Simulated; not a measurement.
Computed with DFT PBE, scalar-relativistic, plane waves, PAW. Each cell gets a short relaxation within its symmetry: 420 eV, a coarse mesh through Γ, smearing of 0.15 eV, at most 16 steps to 0.08 eV/Å and 0.8 GPa. No spin polarisation. Energies are free energies per atom, good to about 0.1 eV/atom between metallic cells, end volumes are rough, and groups of ends are read at 0.1 Å.

Two unrelaxed guesses for ZnSn2N2:

A.

```
Zn Sn N
1.0
    -2.59295    2.59295    4.02666
     2.59295   -2.59295    4.02666
     2.59295    2.59295   -4.02666
Zn Sn N
1 2 2
Direct
  0.75000 0.25000 0.50000
  0.00000 0.00000 0.00000
  0.25000 0.75000 0.50000
  0.97941 0.47941 0.50000
  0.52059 0.02059 0.50000
```

B.

```
Zn Sn N
1.0
     1.72500    0.99593    8.43333
    -1.72500    0.99593    8.43333
     0.00000   -1.99186    8.43333
Zn Sn N
1 2 2
Cartesian
  0.0000 0.0000 0.0000
  0.0000 0.0000 19.0256
  0.0000 0.0000 6.2744
  0.0000 0.0000 9.5887
  0.0000 0.0000 15.7113
```

Question: Which is lower as given, and which after relaxing?

Answer: As given, B is lower by 0.38 eV/atom. Relaxed, B is lower by 0.42 eV/atom, so the order holds. A goes from I-4m2 at 21.7 Å³/atom to I-4m2 at 17.6 Å³/atom and gains 0.19 eV/atom. B goes from R-3m at 17.4 Å³/atom to R-3m at 17.5 Å³/atom and gains 0.23 eV/atom. The closest pair in A goes from Zn–N at 1.85 Å to Zn–N at 1.89 Å. The closest pair in B goes from Sn–N at 2.23 Å to Sn–N at 2.28 Å. At the end: counting N atoms around Sn and Zn (those within 1.25 times the shortest such distance or 1.15 times the sum of covalent radii, 1.27 where that leaves under three; the shortest distance is added where it exceeds 1.18 times the sum of covalent radii; a slash parts the counts of unlike sites), A has Zn 2, Sn 2 from 2.7 Å/4 and B has Zn 6 from 2.3 Å, Sn 3.

No dispersion correction is applied, so the spacing and binding between layers, chains or molecules are poorly described (R-3m), and this can change margins and order among such cells.

Of two of the runs behind this (PBE cell relaxation; inputs of 5 atoms), the shorter took 12 s of wall time and the longer 14 s, on one thread of Intel Xeon 6975P-C (Granite Rapids). Launch command: `dft run input.yaml --threads 1 --pin off --max-ram 2560MiB --backend cpu --events-out ev --progress --plain --runs-dir out`. The hosts were shared, so the times are rough. The program was a development build.
